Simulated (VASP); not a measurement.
# W, density of states at the Fermi level: which settings are enough?

W, Im-3m (no. 229), 1 atom in the cell. PBE, density of states on a second, denser mesh; PAW potentials W_sv (PBE set). VASP 6.6.1.

Wanted: states at the Fermi level within 5 %; Fermi level on the dense mesh within 0.02 eV.

States at the Fermi level: still moves by 1.5 % in the last step of the KSPACING_OPT series, so the true value can lie outside the tolerance.

POSCAR:
```
W
1.0
   -1.5823450000      1.5823450000      1.5823450000
    1.5823450000     -1.5823450000      1.5823450000
    1.5823450000      1.5823450000     -1.5823450000
W
1
Direct
    0.0000000000      0.0000000000      0.0000000000
```

The series start from KSPACING_OPT: 0.14; k mesh: 11 × 11 × 11; Cutoff ENCUT (eV): 400; NEDOS: 3001; KPOINTS_OPT_MODE: 1. Each series keeps the choices made before it, and each single choice may use up half of a tolerance.

## KSPACING_OPT

| KSPACING_OPT | States at the Fermi level (states/eV/atom) | Fermi level on the dense mesh (eV) |
|---|---|---|
| 0.4 | 0.3599 | 11.535 |
| 0.28 | 0.3855 | 11.481 |
| 0.2 | 0.3728 | 11.473 |
| 0.14 | 0.4026 | 11.480 |
| 0.1 | 0.4063 | 11.475 |
| 0.075 | 0.4164 | 11.474 |
| 0.06 (reference) | 0.4229 | 11.473 |

Chosen: 0.075, the loosest value from which every tighter one stays within half of the tolerance.

## k mesh

| k mesh | States at the Fermi level (states/eV/atom) | Fermi level on the dense mesh (eV) |
|---|---|---|
| 5 × 5 × 5 | 0.4167 | 11.467 |
| 7 × 7 × 7 | 0.417 | 11.475 |
| 9 × 9 × 9 | 0.4165 | 11.472 |
| 11 × 11 × 11 | 0.4164 | 11.474 |
| 13 × 13 × 13 (reference) | 0.4161 | 11.475 |

Chosen: 5 × 5 × 5.

## Cutoff ENCUT (eV)

| Cutoff ENCUT (eV) | States at the Fermi level (states/eV/atom) | Fermi level on the dense mesh (eV) |
|---|---|---|
| 250 | 0.4174 | 11.471 |
| 300 | 0.4172 | 11.469 |
| 350 | 0.4168 | 11.467 |
| 400 | 0.4167 | 11.467 |
| 500 | 0.4167 | 11.466 |
| 600 | 0.4168 | 11.466 |
| 750 (reference) | 0.4168 | 11.466 |

Chosen: 250.

## NEDOS

| NEDOS | States at the Fermi level (states/eV/atom) | Fermi level on the dense mesh (eV) | Time (s) |
|---|---|---|---|
| 301 | 0.4076 | 11.448 | 24 |
| 1001 | 0.4075 | 11.470 | 24 |
| 3001 | 0.4174 | 11.471 | 26 |
| 9001 (reference) | 0.4173 | 11.472 | 24 |

Chosen: 1001.

## KPOINTS_OPT_MODE

| KPOINTS_OPT_MODE | States at the Fermi level (states/eV/atom) | Fermi level on the dense mesh (eV) | Time (s) |
|---|---|---|---|
| 1 | 0.4075 | 11.470 | 24 |
| 2 | 0.4075 | 11.470 | 25 |

Chosen: 1; no other choice that stays within half of the tolerance saves 30 % of the time.

## All choices together

| Input | States at the Fermi level (states/eV/atom) | Fermi level on the dense mesh (eV) | Time (s) |
|---|---|---|---|
| program defaults, k points 0.5 per Å apart (naive) | 0.4542 | 11.666 | 0.6 |
| chosen settings | 0.4075 | 11.470 | 24 |
| reference settings throughout | 0.4224 | 11.474 | 120 |

The tolerance is met.

## The input

INCAR:
```
  PREC = Accurate
  ENCUT = 250
  EDIFF = 1E-6
  ISMEAR = -5
  SIGMA = 0.05
  LASPH = True
  LREAL = False
  ALGO = Normal
  NELM = 120
  LWAVE = False
  LCHARG = False
  NBANDS = 15
  KPAR = 2
  GGA = PE
  LMAXMIX = 4
  NEDOS = 1001
  KSPACING_OPT = 0.075
  KPOINTS_OPT_MODE = 1
```

KPOINTS:
```
Automatic mesh
0
Gamma
  5 5 5
  0 0 0
```

Commands:
```
cat potpaw_PBE.64/W_sv/POTCAR > POTCAR
mpirun -np 2 vasp_std > vasp.out
```

The chosen input took VASP 6.6.1 24 s on 2 cores (Intel Xeon 6975P-C (Granite Rapids)), a shared host.

## An input that fails: no diagonalisation on the second mesh

It runs to its end, but against the unchanged starting input it is off by 128 % in the states at the Fermi level, 25.004 eV in the Fermi level on the dense mesh.

Changes against the starting input:
```
- KPOINTS_OPT_MODE = 1
+ KPOINTS_OPT_MODE = 0
```
